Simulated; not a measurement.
# Sc3PN2: competing structures

The calculation used DFT PBE, scalar-relativistic, plane waves, PAW. All cells share a 420 eV cutoff and Γ-centred k meshes spaced at most about 0.3 Å⁻¹ (about 0.25 or finer for metals, 2π included). No spin polarisation.

Formation energies are uncorrected and refer to the elements' standard structures at the same level (N₂ as a molecule). The references include black phosphorus.

All energies are static (0 K, no zero-point motion). Only the structures computed here compete, so a lower one can exist. The reference form of P is held partly by dispersion forces, which this level lacks.

Invented guesses were relaxed alike, and ends that match in structure were merged. ΔE counts from the first row. Coordination counts N or P atoms around Sc (for each partner element, those within 1.25 times its shortest distance or 1.15 times the sum of covalent radii, where it is the nearest in units of that sum or under 1.3; a plus sign parts groups by distance over the sum of covalent radii; a slash parts the counts of unlike sites). The ends were matched against large subsets of the Crystallography Open Database and the Materials Project, so a missing match doesn't prove that a structure is unreported.

```
#            reached from  type and space group  atoms  Å³/atom  coordination  ΔE (meV/atom)  gap on mesh (eV)  in databases
1     Li2PrO3 type (Cmmm)         Cmmm (No. 65)      6     15.9      Sc 5/2+4              0              0.00      no match
2   Hf2CuSb3 type (P-4m2)       P-4m2 (No. 115)      6     16.2      Sc 4/1+4            139              0.04      no match
3  EuAl2Ag3 type (P6/mmm)      P6/mmm (No. 191)      6     14.5        Sc 4+4            178              0.00      no match
```

The lowest: Space group Cmmm (No. 65), orthorhombic, a = 4.854 Å, b = 10.709 Å, c = 3.664 Å. Sc on a site of symmetry mmm has 4 N at 2.42 Å and 2 P at 2.43 Å; Sc on a site of symmetry m2m has 1 N at 2.01 Å, 2 N at 2.43 Å, 2 P at 2.54 Å and 2 Sc at 3.04 Å; P has 6 Sc at 2.43–2.54 Å; N has 1 Sc at 2.01 Å and 4 Sc at 2.42–2.43 Å. Its energy over the elements is −1.28 eV/atom. Whether it is stable depends on the other phases of the system, which aren't compared here. An observed structure of this formula, if there is one, may be missing.

```cif
data_structure
_symmetry_space_group_name_H-M 'Cmmm'
_symmetry_Int_Tables_number 65
_cell_length_a 4.8545
_cell_length_b 10.7086
_cell_length_c 3.6642
_cell_angle_alpha 90.000
_cell_angle_beta 90.000
_cell_angle_gamma 90.000
_cell_volume 190.48
loop_
_atom_site_label
_atom_site_type_symbol
_atom_site_symmetry_multiplicity
_atom_site_Wyckoff_symbol
_atom_site_fract_x
_atom_site_fract_y
_atom_site_fract_z
_atom_site_occupancy
Sc1 Sc 2 b 0.50000 0.00000 0.00000 1
Sc2 Sc 4 j 0.50000 0.33553 0.50000 1
P1 P 2 a 0.00000 0.00000 0.00000 1
N1 N 4 j 0.50000 0.14750 0.50000 1
```

The second: Space group P-4m2 (No. 115), tetragonal, a = 3.354 Å, c = 8.625 Å. Sc on a site of symmetry -4m2 is surrounded by 4 P at 2.37 Å; around Sc on a site of symmetry 2mm lie 1 N at 2.06 Å and 4 N at 2.37 Å; P has 4 Sc at 2.37 Å; N has 1 Sc at 2.06 Å and 4 Sc at 2.37 Å. Counting N or P atoms around Sc, the first has Sc 5/2+4 and the second has Sc 4/1+4. Cells relaxed within their symmetry can be saddle points.

```cif
data_structure
_symmetry_space_group_name_H-M 'P 1'
_symmetry_Int_Tables_number 1
_cell_length_a 3.3544
_cell_length_b 3.3544
_cell_length_c 8.6247
_cell_angle_alpha 90.000
_cell_angle_beta 90.000
_cell_angle_gamma 90.000
_cell_volume 97.04
loop_
_atom_site_label
_atom_site_type_symbol
_atom_site_fract_x
_atom_site_fract_y
_atom_site_fract_z
_atom_site_occupancy
Sc1 Sc 0.50000 0.50000 0.00000 1
Sc2 Sc 0.00000 0.50000 0.37968 1
Sc3 Sc 0.50000 0.00000 0.62032 1
P1 P 0.00000 0.00000 0.00000 1
N1 N 0.00000 0.50000 0.61844 1
N2 N 0.50000 0.00000 0.38156 1
```

Some types were kept out of the candidates beforehand, so the set may lack a known form.
